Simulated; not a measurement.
Computed with DFT PBE, scalar-relativistic, plane waves, PAW. All cells share a 420 eV cutoff and Γ-centred k meshes spaced at most about 0.3 Å⁻¹ (about 0.25 or finer for metals, 2π included). No spin polarisation in the final relaxations.

Temperature and zero-point effects are left out. All come from trial cells, and lower structures may exist.

Task: Order these relaxed structures of Al2BP3 by energy, lowest first, with the energy over the lowest of them.
1.

```cif
data_structure
_symmetry_space_group_name_H-M 'R-3m:H'
_symmetry_Int_Tables_number 166
_cell_length_a 5.9740
_cell_length_b 5.9740
_cell_length_c 8.7711
_cell_angle_alpha 90.000
_cell_angle_beta 90.000
_cell_angle_gamma 120.000
_cell_volume 271.09
loop_
_atom_site_label
_atom_site_type_symbol
_atom_site_symmetry_multiplicity
_atom_site_Wyckoff_symbol
_atom_site_fract_x
_atom_site_fract_y
_atom_site_fract_z
_atom_site_occupancy
Al1 Al 6 c 0.33333 0.66667 0.80677 1
B1 B 3 b 0.33333 0.66667 0.16667 1
P1 P 9 e 0.00000 0.50000 0.00000 1
```

2.

```cif
data_structure
_symmetry_space_group_name_H-M 'P-3m1'
_symmetry_Int_Tables_number 164
_cell_length_a 3.4104
_cell_length_b 3.4104
_cell_length_c 8.3973
_cell_angle_alpha 90.000
_cell_angle_beta 90.000
_cell_angle_gamma 120.000
_cell_volume 84.58
loop_
_atom_site_label
_atom_site_type_symbol
_atom_site_symmetry_multiplicity
_atom_site_Wyckoff_symbol
_atom_site_fract_x
_atom_site_fract_y
_atom_site_fract_z
_atom_site_occupancy
Al1 Al 2 d 0.66667 0.33333 0.12166 1
B1 B 1 a 0.00000 0.00000 0.00000 1
P1 P 1 b 0.00000 0.00000 0.50000 1
P2 P 2 d 0.66667 0.33333 0.66223 1
```

3.

```cif
data_structure
_symmetry_space_group_name_H-M 'P6/mmm'
_symmetry_Int_Tables_number 191
_cell_length_a 4.6151
_cell_length_b 4.6151
_cell_length_c 4.9506
_cell_angle_alpha 90.000
_cell_angle_beta 90.000
_cell_angle_gamma 120.000
_cell_volume 91.32
loop_
_atom_site_label
_atom_site_type_symbol
_atom_site_symmetry_multiplicity
_atom_site_Wyckoff_symbol
_atom_site_fract_x
_atom_site_fract_y
_atom_site_fract_z
_atom_site_occupancy
Al1 Al 2 d 0.66667 0.33333 0.50000 1
B1 B 1 b 0.00000 0.00000 0.50000 1
P1 P 3 f 0.50000 0.00000 0.00000 1
```

4.

```cif
data_structure
_symmetry_space_group_name_H-M 'P4/mmm'
_symmetry_Int_Tables_number 123
_cell_length_a 2.9712
_cell_length_b 2.9712
_cell_length_c 9.0665
_cell_angle_alpha 90.000
_cell_angle_beta 90.000
_cell_angle_gamma 90.000
_cell_volume 80.04
loop_
_atom_site_label
_atom_site_type_symbol
_atom_site_symmetry_multiplicity
_atom_site_Wyckoff_symbol
_atom_site_fract_x
_atom_site_fract_y
_atom_site_fract_z
_atom_site_occupancy
Al1 Al 2 g 0.00000 0.00000 0.32375 1
B1 B 1 a 0.00000 0.00000 0.00000 1
P1 P 2 h 0.50000 0.50000 0.12524 1
P2 P 1 d 0.50000 0.50000 0.50000 1
```

Result: 2 (0 meV/atom), 1 (371 meV/atom), 4 (412 meV/atom), 3 (587 meV/atom). Forms: 2 P-3m1; 1 R-3m; 4 Al and B ordered on caesium chloride sites, P4/mmm; 3 P6/mmm. Counting B or P atoms around Al (for each partner element, those within 1.25 times its shortest distance or 1.15 times the sum of covalent radii, where it is the nearest in units of that sum or under 1.3; the shortest distance is added where it exceeds 1.18 times the sum of covalent radii): cell 2 has Al 6; cell 1 has Al 3; cell 4 has Al 8; cell 3 has Al 9 from 2.7 Å. Cell 2 holds P–P nets (shortest 2.39 Å); cell 4 holds P–P pairs (shortest 2.27 Å); cell 3 holds P–P nets (shortest 2.31 Å) (bonds between like non-metal atoms; other contacts aren't counted). Even the lowest lies +0.12 eV/atom against the elements.

Cells relaxed within their symmetry can be saddle points. Some types were kept out of the candidates beforehand, so the set may lack a known form.

Timing: 4 of the runs behind this (PBE cell relaxation; inputs of 6 atoms) took 89 s to 2.4 min of wall time each, on one thread of Intel Xeon at 2.5 GHz (Skylake/Cascade Lake). Launch command: `dft run input.yaml --threads 1 --pin off --max-ram 2560MiB --backend cpu --events-out ev --progress --plain --runs-dir out`. The hosts were shared, so the times are rough. The program was a development build.
